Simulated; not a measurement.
The system is FeSe2.

```xyz
3
Lattice="1.8843 1.0879 5.6971 -1.8843 1.0879 5.6971 0.0000 -2.1758 5.6971" Properties=species:S:1:pos:R:3 pbc="T T T"
Fe    0.0000    0.0000    0.0000
Se    0.0000    0.0000    4.3070
Se    0.0000    0.0000   12.7842
```

The cell was built by a generator and needn't be a form met in nature.

Base run:

| Item | Value |
| --- | --- |
| Program | unnamed code |
| Functional | PBEsol |
| Potentials or basis | all-electron LAPW, scalar-relativistic |
| Cutoff | 248 eV (chosen from the basis error) |
| Basis error allowed | 0.002 eV/atom |
| k mesh | 6 × 6 × 6 |
| Occupations | gaussian, width 0.05 eV |
| Spin | collinear spin, ferromagnetic start |
| Starting moments | [3.0, 0.0, 0.0] μB |
| Hubbard terms | Fe d U = 3 eV |

Its results: band gap on the k mesh none (metal or under the smearing width); pressure -5.1 GPa; net moment 4.01 μB per cell; site moments Fe +3.65; Se +0.08 μB; largest force 0.036 eV/Å.

Question: The run is repeated on the same cell with these changes: functional from PBEsol to LDA. What comes out?

Answer: Band gap on the k mesh none (metal or under the smearing width); pressure -8.3 GPa; net moment 3.75 μB per cell; site moments Fe +3.53; Se +0.03 μB; largest force 0.350 eV/Å.

LDA binds more tightly than PBEsol, so the same cell stands under less pressure.

Caveats: the k mesh is thin for a metal, which can move the energy by tens of meV per atom; the magnetic state may not be the lowest; U is the effective U less J, on atomic orbitals that reach past the spheres; a cell with one magnetic atom can't hold antiferromagnetic order, which such compounds often take.

Wall times with 3 atoms in the input: PBEsol+U single point, 40 s; LDA+U single point, 5.4 min. They ran on 4 threads of Intel Xeon at 2.5 GHz (Skylake/Cascade Lake). Launch command: `dft run input.yaml --threads 4 --pin off --max-ram 12288MiB --backend cpu --events-out ev --progress --plain --runs-dir out`. Each time covers all that its run computed. The hosts were shared with other jobs. The program was a development build.
